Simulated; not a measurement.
input.yaml

```yaml
crystal:
  lattice:
    - [4.4016007771, 0.0, 0.0]
    - [0.0, 4.4016007771, 0.0]
    - [0.0, 0.0, 4.4016007771]
  atoms:
    - { symbol: Fe, position: [0.0, 1.0, 0.0] }
    - { symbol: Fe, position: [0.5, 0.5, 0.5] }
    - { symbol: Fe, position: [0.25, 0.0, 0.5] }
    - { symbol: Fe, position: [0.75, 0.0, 0.5] }
    - { symbol: Fe, position: [0.5, 0.25, 0.0] }
    - { symbol: Fe, position: [0.5, 0.75, 0.0] }
    - { symbol: Fe, position: [1.0, 0.5, 0.25] }
    - { symbol: Fe, position: [1.0, 0.5, 0.75] }
hamiltonian:
  xc: revpbe
  pseudopotentials:
    kind: paw
    paw:
      Fe: "pseudopotentials/Fe.paw"
basis:
  ecutwfc: 420
  fft_grid_basis: typed
kpoints:
  mp_grid: { grid: [8, 8, 8], shift: [0, 0, 0] }
magnetization:
  spin_polarized: false
scf:
  occupations: { method: fermi_dirac, width: 0.1 }
```

and its output:

```
Engine: dft, x86_64-unknown-linux-gnu
Pseudopotentials: kind: paw
Pseudopotential: Fe, paw, valence charge 16, recommended cutoff 420 eV (normal) 
Functional definition: revPBE
  parameter kappa = 1.245
  parameter beta = 0.06672455060314922
  exchange = pbe_x(kappa = kappa, mu = beta*pi^2/3)
  correlation = pbe_c(beta = beta)
Crystal: 8 atoms, lattice volume = 85.277 Å³
Basis set: ecut = 420 eV, 1743 PW (Γ)
Bands: 77, of which v1, the nominal top of the filled ones, is band 64 counted from 1 (63 counted from 0)
Symmetry: 48 space group operations
Space group: Pm-3n (ITA 223), of the structure as read, at distance tolerance 4.4e-5 Å
k-points: 35 of 512
Non-local potential: Fe, projectors of the file, l = 0: 3, l = 1: 2, l = 2: 3, l = 3: 1
PAW form: soft (Blöchl's): semilocal exchange-correlation on the pseudo side does not see the compensation charge
PAW frozen core: Fe, regenerated for the run's functional, and the local potential with it (the file was generated under x = pbe(κ = 0.804, μ = 0.2195149727645171), c = pbe(β = 0.06672455060314922))
PAW one-centre angular grid: Fe, 590 points (default); XC on 64 Gauss nodes
Initial density: superposition of atomic densities (neutral atoms: chi_scale 0, normalization atom), corrected by the library's trained network
Initial wavefunctions: pseudopotential atomic-orbital guess
Functional: x = revpbe(κ = 1.245, μ = 0.2195149727645171), c = pbe(β = 0.06672455060314922)
SCF iter   1: F=—  HF=-35868.516454 eV  |F-HF|=—  |Δ(HF+E_count)|=         —  Δρ=9.64e-3  dr2=4.39e-2  ethr=1.77e-3  ⟨swp⟩=3.9  Hψ=7687  notcnv=0
SCF iter   2: F=—  HF=-35868.514799 eV  |F-HF|=—  |Δ(HF+E_count)|=   1.65e-3  Δρ=3.93e-3  dr2=6.30e-3  ethr=3.43e-5  ⟨swp⟩=2.0  Hψ=4291  notcnv=0
SCF iter   3: F=—  HF=-35868.514453 eV  |F-HF|=—  |Δ(HF+E_count)|=   3.46e-4  Δρ=1.25e-3  dr2=5.48e-4  ethr=4.92e-6  ⟨swp⟩=1.1  Hψ=2698  notcnv=0
SCF iter   4: F=—  HF=-35868.514447 eV  |F-HF|=—  |Δ(HF+E_count)|=   6.29e-6  Δρ=3.31e-4  dr2=5.41e-5  ethr=4.28e-7  ⟨swp⟩=2.0  Hψ=3732  notcnv=0
SCF iter   5: F=—  HF=-35868.514445 eV  |F-HF|=—  |Δ(HF+E_count)|=   1.15e-6  Δρ=1.04e-4  dr2=3.29e-6  ethr=4.23e-8  ⟨swp⟩=2.1  Hψ=3888  notcnv=0
SCF iter   6: F=—  HF=-35868.514445 eV  |F-HF|=—  |Δ(HF+E_count)|=   3.43e-7  Δρ=3.55e-5  dr2=5.21e-7  ethr=2.57e-9  ⟨swp⟩=2.1  Hψ=4214  notcnv=0
SCF iter   7: F=—  HF=-35868.514445 eV  |F-HF|=—  |Δ(HF+E_count)|=   5.34e-8  Δρ=1.83e-5  dr2=2.43e-7  ethr=7.81e-11  ⟨swp⟩=3.3  Hψ=7122  notcnv=0
SCF iter   8: F=-35868.514445 eV  HF=-35868.514445 eV  |F-HF|=3.00e-9  |Δ(HF+E_count)|=   1.33e-8  Δρ=2.60e-6  dr2=4.01e-9  ethr=7.81e-11  ⟨swp⟩=1.1  Hψ=5631  notcnv=0
SCF 1 converged in 8 iterations: F = -35868.514445 eV  dr2 = 4.01e-9
SCF converged after 8 iterations
Free energy (F): -35868.514445 eV
Harris-Foulkes:  -35868.514445 eV  (|F-HF|=3.00e-9)
Internal energy: -35867.909263 eV  (E = F + TS)
E sigma→0 (E₀):  -35868.211854 eV
Entropy (-TS):   -0.605182 eV (-75.648 meV/atom)
Fermi energy:    20.216019 eV
--- Per-component energies (eV) ---
  E_band       = -1527.316040
  E_kinetic    = 2830.549665
  E_local      = -15941.504085  (includes V_loc(G=0)·N_el)
  E_nonlocal   = 1712.324807
  E_hartree    = 6730.198115
  E_xc         = -951.990383
  E_vxc        = -1225.495849  (∫ρ·V_xc dr)
  E_paw        = -10939.819872  (= ΣΔE_a)
  E_vpaw       = -2363.599784  (= ΣTr[D̂ρ^β])
  E_aug_tail   = 0.007368  (compensation charges beyond the density's cutoff)
  E_ewald      = -19307.400348
  E_core_change = -0.274529  (= ΣΔE_core)
  E_smearing   = -0.605182  (= −TS)
  E_closure    = 0.000000  (closes the sum)
  Σ components = -35868.514445   (vs F -35868.514445, Δ=0.00e0)
```

Launched by

```sh
dft run input.yaml --threads 4 --pin off --max-ram 8192MiB --backend cpu --events-out ev --progress --plain --runs-dir out
```

On 4 threads of Intel(R) Xeon(R) Platinum 8124M CPU @ 3.00GHz (Skylake/Cascade Lake) (shared host) this took about 2.9 s of wall time and 11 s of CPU time, with 0.56 GiB at the peak.
